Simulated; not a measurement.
SnCl₂ built on the CdI2 prototype, relaxed with r2SCAN+rVV10. The symmetry is P-3m1 (No. 164, trigonal); conventional cell a = 4.230 Å, c = 5.734 Å, 29.62 Å³ an atom. Sn is surrounded by 6 Cl at 2.86 Å; Cl is surrounded by 3 Sn at 2.86 Å.

```
Sn Cl
1.0
     4.23027    0.00000    0.00000
    -2.11514    3.66353    0.00000
     0.00000    0.00000    5.73427
Sn Cl
1 2
Cartesian
  0.0000 0.0000 0.0000
  0.0000 2.4424 1.4883
  2.1151 1.2212 4.2459
```

The questions ask for values computed with a PAW code on this geometry. Values at 0 K without nuclear motion; no magnetic order is allowed, and the phase may be a hypothetical one.

Given (12×12×4 mesh): With PBE the valence top lies at H and the conduction bottom at A, 2.04 eV higher; the smallest vertical gap, at A, is 2.51 eV.

Question: How does the gap change from PBE to PBE+SOC (12×12×4)?

Answer: The PBE+SOC gap is indirect, 2.00 eV (H to A), below the direct gap of 2.46 eV at A. The gap differs by -0.04 eV from PBE's.

Question: What does DDH-PBE0 give for the gap (6×6×4 mesh)?

Answer: With DDH-PBE0 the valence top lies at H and the conduction bottom at A, 3.40 eV higher; the smallest vertical gap, at A, is 3.92 eV. The share of exact exchange is 0.227. The gap differs by +1.36 eV from PBE's.

Question: Order these levels by the gap that they give, smallest first.
A. DDH-PBE0
B. LDA
C. PBE0
D. PBE
E. HSE06
F. r2SCAN

Answer: B (1.85 eV), D (2.04 eV), F (2.29 eV), E (2.85 eV), A (3.40 eV), C (3.55 eV).

Question: What does G0W0@PBE with 265 empty bands, a screening cutoff of 120 eV and a 6×6×4 mesh give?

Answer: 3.22 eV (PBE's gap over the path plus the quasiparticle shift read on the mesh). The quasiparticle gap on this mesh is 3.22 eV (H to A), against 2.04 eV from PBE: +1.18 eV. Renormalisation factors Z lie between 0.72 and 0.81. G0W0 here is at a finite number of bands, screening cutoff and k mesh, not at the basis limit.

Question: Roughly how does the cost of the LDA run (12×12×4) compare with r2SCAN's (12×12×4)?

Answer: About 0.4 times as much (7 core-seconds against 19 core-seconds, on 2 threads of Arm Neoverse V1, with other jobs on the host).

Question: What are ε∞ and the Born charges with r2SCAN?

Answer: The electronic dielectric tensor ε∞ is 4.73 along x and y, 3.28 along z. Born charges, averaged over directions: Sn +3.47, Cl -1.74 e.

Only the levels marked +SOC include spin-orbit coupling.

The meshes of the hybrids are coarse, so their gaps aren't converged to the digits shown.
